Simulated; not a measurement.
# Ba4LiB3N6: the cost of one run

Program: an electronic-structure code. Level of theory: DFT, r2SCAN, no spin polarisation, plane waves, PAW. These are calculated values, not measurements.

**1. Geometry**

Symmetry: Im-3m, No. 229, cubic system. Conventional cell: a = 7.803 Å, b = 7.803 Å, c = 7.803 Å, α = 90.00°, β = 90.00°, γ = 90.00°. B (site symmetry 4/mmm) has 2 N at 1.42 Å as nearest neighbours. N (site symmetry 4mm) is surrounded by 1 B at 1.42 Å. Li (site symmetry m-3m) is surrounded by 6 N at 2.48 Å. Around Ba (site symmetry -3m) lie 6 N at 2.81 Å.

As a file:

```cif
data_structure
_symmetry_space_group_name_H-M 'P 1'
_symmetry_Int_Tables_number 1
_cell_length_a 6.7580
_cell_length_b 6.7580
_cell_length_c 6.7580
_cell_angle_alpha 109.471
_cell_angle_beta 109.471
_cell_angle_gamma 109.471
_cell_volume 237.59
loop_
_atom_site_label
_atom_site_type_symbol
_atom_site_fract_x
_atom_site_fract_y
_atom_site_fract_z
_atom_site_occupancy
B1 B 0.00000 0.50000 0.50000 1
B2 B 0.50000 0.00000 0.50000 1
B3 B 0.50000 0.50000 0.00000 1
N1 N 0.00000 0.31790 0.31790 1
N2 N 0.31790 0.00000 0.31790 1
N3 N 0.00000 0.68210 0.68210 1
N4 N 0.68210 0.00000 0.68210 1
N5 N 0.31790 0.31790 0.00000 1
N6 N 0.68210 0.68210 0.00000 1
Li1 Li 0.00000 0.00000 0.00000 1
Ba1 Ba 0.50000 0.50000 0.50000 1
Ba2 Ba 0.50000 0.00000 0.00000 1
Ba3 Ba 0.00000 0.00000 0.50000 1
Ba4 Ba 0.00000 0.50000 0.00000 1
```

The first density is read from a saved solution for the starting cell.

**2. The relaxation**

input.yaml

```yaml
crystal:
  lattice:
    - [-3.901717, 3.901717, 3.901717]
    - [3.901717, -3.901717, 3.901717]
    - [3.901717, 3.901717, -3.901717]
  atoms:
    - { symbol: B, position: [0.0, 0.5, 0.5] }
    - { symbol: B, position: [0.5, 0.0, 0.5] }
    - { symbol: B, position: [0.5, 0.5, 0.0] }
    - { symbol: "N", position: [0.0, 0.3179, 0.3179] }
    - { symbol: "N", position: [0.3179, 0.0, 0.3179] }
    - { symbol: "N", position: [0.0, 0.6821, 0.6821] }
    - { symbol: "N", position: [0.6821, 0.0, 0.6821] }
    - { symbol: "N", position: [0.3179, 0.3179, 0.0] }
    - { symbol: "N", position: [0.6821, 0.6821, 0.0] }
    - { symbol: Li, position: [0.0, 0.0, 0.0] }
    - { symbol: Ba, position: [0.5, 0.5, 0.5] }
    - { symbol: Ba, position: [0.5, 0.0, 0.0] }
    - { symbol: Ba, position: [0.0, 0.0, 0.5] }
    - { symbol: Ba, position: [0.0, 0.5, 0.0] }
  symmetry: { tolerance: 0.0003 }
kpoints:
  mp_grid: { grid: [5, 5, 5], shift: [0, 0, 0] }
magnetization:
  spin_polarized: false
scf:
  occupations: { method: gaussian, width: 0.069 }
  lower_state_search: "off"
hamiltonian:
  pseudopotentials: { kind: paw }
  xc: r2scan
basis:
  ecutwfc: 500
  fft_grid_basis: typed
relax:
  max_steps: 80
  cell: { p_target: 0.0 }
  f_tol: 0.03
output:
  forces: true
  stress: true
  eigenvalues: true
  bader: true
  populations: true
  elf: true
  write_potential: true
  volumetric_format: npy
  dos:
    e_range: [-12, 8]
    de: 0.05
    projected: { site_lists: { B: [B], Ba: [Ba], Li: [Li], "N": ["N"] } }
checkpoint:
  read: saved_state
```

Command:

```bash
$ dft run input.yaml --threads 2 --pin off --max-ram 3584MiB --backend cpu --events-out ev --progress --plain --runs-dir out
```

**Question.** How long does this run take on 2 threads of Arm Neoverse V1, shared host, and how much memory does it need?

About 2.6 min, with a peak of 1.2 GiB.
